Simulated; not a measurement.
## Equation of state of tantalum, omega (AlB2-type)

All numbers below come from an electronic-structure code, DFT, revPBE, plane waves (420 eV) with PAW, scalar-relativistic. (PAW data from PBE, frozen cores regenerated.)

The cell is scaled uniformly from the relaxed one, with fractional coordinates and shape fixed. Energies are extrapolated to zero smearing, pressures are those at the given smearing. Magnetic state: spin not included.

```tsv
V (Å³/atom)	E − E₀ (meV/atom)	P (GPa)
16.625	183.5	29.07
17.381	75.7	17.47
18.137	17.4	7.91
18.893	0.0	0.00
19.648	16.5	-6.54
20.404	61.1	-11.95
21.160	128.8	-16.41
```

Q: Fit a third-order Birch-Murnaghan equation.

A: V₀ = 18.88 Å³/atom, B₀ = 179 GPa, B₀′ = 3.7.

Run times: 7 timed runs behind this (revPBE equation of state; inputs of 3 atoms) took 2 to 3.5 s of wall time each (median 2.4 s), on 2 threads (processor not recorded). The program was a development build.
